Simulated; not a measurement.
Crystal: NbW.

```xyz
2
Lattice="2.8007 0.0000 0.0000 -1.4003 2.4254 0.0000 0.0000 0.0000 3.9933" Properties=species:S:1:pos:R:3 pbc="T T T"
Nb    0.0000    1.6170    0.0000
W     1.4003    0.8085    1.9966
```

The cell was built by a generator and needn't be a form met in nature.

The cell isn't the ideal one: as made, not relaxed: species swapped into the GaTc type (P-6m2, No. 187).

A run of the program on this cell left the log below. Logs are shortened: lines on timing, memory, paths and dates and some standing lists are left out, and cuts for length are marked.

```text
Warning: RAYON_NUM_THREADS=2 ignored (pool sized by the plan → 2); use --threads N
Engine: dft, x86_64-unknown-linux-gnu
Pseudopotentials: kind: paw
Pseudopotential: Nb, paw, valence charge 13, recommended cutoff 420 eV (normal), Nb.paw
Pseudopotential: W, paw, valence charge 14, recommended cutoff 420 eV (normal), W.paw
Functional definition: PBE
  parameter kappa = 0.804
  parameter beta = 0.06672455060314922
  exchange = pbe_x(kappa = kappa, mu = beta*pi^2/3)
  correlation = pbe_c(beta = beta)
Crystal: 2 atoms, lattice volume = 27.126 Å³
Basis set: ecut = 420 eV, 565 PW (Γ), exchange–correlation on 40×40×54 points (8 copies of the dense FFT grid, shifted against one another)
Bands: 18, of which v1, the nominal top of the filled ones, is band 14 counted from 1 (13 counted from 0)
Symmetry: 12 space group operations
Space group: P-6m2 (ITA 187), of the structure as read, at distance tolerance 3.0e-5 Å
k-points: 64 of 847 (time reversal used)
Non-local potential: Nb, projectors of the file, l = 0: 3, l = 1: 2, l = 2: 2, l = 3: 1
Non-local potential: W, projectors of the file, l = 0: 3, l = 1: 2, l = 2: 2, l = 3: 1
PAW form: soft (Blöchl's): semilocal exchange-correlation on the pseudo side does not see the compensation charge
PAW one-centre angular grid: Nb, 590 points (default); XC on 64 Gauss nodes
PAW one-centre angular grid: W, 590 points (default); XC on 64 Gauss nodes
Initial density: superposition of atomic densities (neutral atoms: chi_scale 0, normalization atom), corrected by the library's trained network
Initial wavefunctions: pseudopotential atomic-orbital guess
Functional: x = pbe(κ = 0.804, μ = 0.2195149727645171), c = pbe(β = 0.06672455060314922)
SCF iter   1: F=—  HF=-14934.275848 eV  |F-HF|=—  |Δ(HF+E_count)|=         —  Δρ=1.16e-2  dr2=3.76e-2  ethr=1.77e-3  ⟨swp⟩=5.4  Hψ=5431  notcnv=0
preconditioner: auto → none  [metal: Δε(μ)=0.017 eV  Ē_g=6.214 eV  σ=0.050 eV  W_gap=0.08  n_scr=8 (ndim 8)  ℏωp=23.6 eV  f_vac=0.000  D(μ)=1.37/eV (n_scr^D=8)  sad-step TF]
SCF iter   2: F=—  HF=-14934.270158 eV  |F-HF|=—  |Δ(HF+E_count)|=   5.69e-3  Δρ=7.33e-3  dr2=1.85e-2  ethr=1.39e-4  ⟨swp⟩=1.1  Hψ=1671  notcnv=0
SCF iter   3: F=—  HF=-14934.265822 eV  |F-HF|=—  |Δ(HF+E_count)|=   4.34e-3  Δρ=6.73e-4  dr2=7.98e-5  ethr=6.85e-5  ⟨swp⟩=2.2  Hψ=1728  notcnv=0
SCF iter   4: F=—  HF=-14934.265849 eV  |F-HF|=—  |Δ(HF+E_count)|=   2.73e-5  Δρ=2.22e-4  dr2=2.18e-5  ethr=2.96e-7  ⟨swp⟩=2.0  Hψ=1901  notcnv=0  defer=2
SCF iter   5: F=—  HF=-14934.265845 eV  |F-HF|=—  |Δ(HF+E_count)|=   3.74e-6  Δρ=4.91e-5  dr2=3.96e-7  ethr=8.09e-8  ⟨swp⟩=2.6  Hψ=1759  notcnv=0  defer=2
SCF iter   6: F=-14934.265845 eV  HF=-14934.265845 eV  |F-HF|=2.38e-9  |Δ(HF+E_count)|=   1.14e-8  Δρ=8.98e-6  dr2=1.04e-8  ethr=3.70e-10  ⟨swp⟩=9.8  Hψ=7499  notcnv=0
SCF 1 converged in 6 iterations: F = -14934.265845 eV  dr2 = 1.04e-8
  greatest PAW one-centre occupation: 0.999 electrons in one spin orbital (limit 2), on the W atom at site 1 (counted from 0), in its partial waves of l = 0
SCF converged after 6 iterations
Free energy (F): -14934.265845 eV
Harris-Foulkes:  -14934.265845 eV  (|F-HF|=2.38e-9)
Internal energy: -14934.253951 eV  (E = F + TS)
E sigma→0 (E₀):  -14934.259898 eV
Entropy (-TS):   -0.011894 eV (-5.947 meV/atom)
Fermi energy:    25.586541 eV
--- Per-component energies (eV) ---
  E_band       = -2.769899
  E_kinetic    = 870.930162
  E_local      = -1037.240721  (includes V_loc(G=0)·N_el)
  E_nonlocal   = 126.577018
  E_hartree    = 367.820762
  E_xc         = -450.263236
  E_vxc        = -462.292087  (∫ρ·V_xc dr)
  E_paw        = -11638.871332  (= ΣΔE_a)
  E_vpaw       = -236.388277  (= ΣTr[D̂ρ^β])
  E_aug_tail   = -0.000060  (compensation charges beyond the density's cutoff)
  E_ewald      = -3173.206544
  E_smearing   = -0.011894  (= −TS)
  E_closure    = 0.000000  (closes the sum)
  Σ components = -14934.265845   (vs F -14934.265845, Δ=0.00e0)
--- Forces (eV/Å), atoms counted from 1 ---
  atom   1  Nb     0.00000000    -0.00000000     0.00000000
  atom   2  W     -0.00000000     0.00000000     0.00000000
  max |Σ_I F_I| component: 3.70e-17 eV/Å
--- Stress (GPa, compression-positive) ---
       82.139512       0.000000       0.000000
        0.000000      82.139512       0.000000
        0.000000       0.000000      95.624115
  P = ⅓ Tr σ = 86.6344 GPa (866.344 kbar)
--- Band table (eV; the first three rows and the last of 64) ---
  k-point 0: bands = ["-47.5054", "-28.5212", "-12.3105", "-11.4163", "-11.4163", "-4.4754", "-3.8547", "-3.8547", "17.0716", "19.6318", "24.5608", "24.5608", "26.0066", "26.0066", "26.3409", "26.3409", "26.9129", "29.8267"]
  k-point 1: bands = ["-47.5051", "-28.5266", "-12.2571", "-11.4147", "-11.4147", "-4.5719", "-3.8580", "-3.8580", "17.3830", "19.8186", "24.2075", "24.2075", "25.8462", "25.8462", "26.6484", "26.8561", "26.8561", "29.0162"]
  k-point 2: bands = ["-47.5044", "-28.5389", "-12.1335", "-11.4110", "-11.4110", "-4.7907", "-3.8654", "-3.8654", "18.1673", "20.3258", "23.8734", "23.8734", "25.0806", "25.0806", "25.9620", "27.3349", "28.3014", "28.3014"]
  k-point 63: bands = ["-47.3950", "-28.2052", "-12.3716", "-12.1126", "-12.0131", "-5.1421", "-4.7963", "-4.4373", "21.3069", "21.9890", "22.4694", "22.8846", "24.5747", "25.2274", "27.0714", "27.7627", "30.2266", "30.8397"]
```

**Question.** What input gives this log?

**Answer.** Single point with PBE, no spin polarisation. The files as run (others can give the same):

input.yaml
```yaml
crystal:
  lattice:
    - [2.80065031, 0.0, 0.0]
    - [-1.40032515, 2.42543431, 0.0]
    - [0.0, 0.0, 3.9932808]
  atoms:
    - { symbol: Nb, position: [0.33333333, 0.66666667, 0.0] }
    - { symbol: W, position: [0.66666667, 0.33333333, 0.5] }
hamiltonian:
  xc: pbe
  pseudopotentials: { kind: paw }
kpoints:
  mp_grid: { grid: [11, 11, 7] }
scf:
  occupations: { method: fermi_dirac, width: 0.05 }
output:
  forces: true
  stress: true
  eigenvalues: true
  write_density: true
  write_potential: true
  elf: true
  volumetric_format: npy
```

Potentials or basis: built-in PAW.
Run with:
```sh
$ dft run input.yaml --threads 2 --pin off --max-ram 5632MiB --backend cpu --events-out ev --progress --plain --runs-dir out
```

Caveat: the pressure on the cell as given is tens of GPa.
